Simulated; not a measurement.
Trial structure of Co₅Si₆Ru, not yet relaxed:

```
Co Si Ru
1.0
     4.19729    0.00000    0.00000
     0.00000    4.19729    0.00000
     0.00000    0.00000    8.90379
Co Si Ru
5 6 1
Direct
  0.00000 0.00000 0.83333
  0.00000 0.00000 0.16667
  0.50000 0.50000 0.83333
  0.50000 0.50000 0.50000
  0.50000 0.50000 0.16667
  0.50000 0.00000 0.66667
  0.50000 0.00000 0.33333
  0.50000 0.00000 0.00000
  0.00000 0.50000 0.66667
  0.00000 0.50000 0.33333
  0.00000 0.50000 0.00000
  0.00000 0.00000 0.50000
```

These are results of DFT PBE, scalar-relativistic, plane waves, PAW, not measurements. Cutoff 420 eV; k points 4×4×2 on the computed 12-atom cell (Γ-centred); Gaussian smearing, width 0.10 eV; collinear spin from starting moments 3.0 3.0 3.0 3.0 3.0 0.0 0.0 0.0 0.0 0.0 0.0 0.0 μB.

The zero of energy is the elements' standard structures at the same level; no fitted shifts are applied.

Problem. How far from equilibrium is it?

Solution. The pressure is -20.6 GPa (the mean over three directions, positive in compression), the largest force is 0.18 eV/Å, and the energy is −0.26 eV/atom against the elements. The shortest distance is 2.57 Å.

Problem. Is it a good guess?

Solution. A fair one: relaxing gains about 0.15 eV/atom (the start's value is from the coarse mesh, so the gain is rough) in 10 ionic steps and ends at −0.40 eV/atom on the finer mesh. The symmetry stays P4/mmm (No. 123). The volume per atom shrinks by 14.5 %, from 13.1 to 11.2 Å³. The shortest distance goes from 2.57 Å (Co–Si and Si–Ru) to 2.41 Å (Co–Si). Conventional cell: a = 4.002 Å, c = 8.371 Å. Around Co on a site of symmetry 4mm lie 8 Si at 2.41–2.42 Å, 5 Co at 2.73–2.83 Å and 1 Ru at 2.82 Å; Si on a site of symmetry 2mm is surrounded by 6 Co at 2.41–2.48 Å, 2 Ru at 2.48 Å and 6 Si at 2.71–2.95 Å; Ru has 8 Si at 2.48 Å and 6 Co at 2.82–2.83 Å; 3 more sites not described.

The last run used collinear spin, a 10×10×6 mesh (in the run's order of axes) for its 12-atom cell and Gaussian smearing of 0.10 eV. The magnetic state reached may not be the lowest. The relaxation can't lower the symmetry of the start, and the grade says only how near the guess is to its own end. Symmetry constrained the relaxation, so the result can be a saddle point.

Wall time of the runs with 12 atoms in the input, where recorded: PBE single point, 17 s; PBE cell relaxation (2 runs), 75 s to 3.6 min each. They ran on 4 threads of Intel Xeon at 2.7 GHz. Launch command: `dft run input.yaml --threads 4 --pin off --max-ram 8192MiB --backend cpu --events-out ev --progress --plain --runs-dir out`. The times give a sense of scale, and aren't a controlled comparison. The hosts were shared with other jobs. The program was a development build.
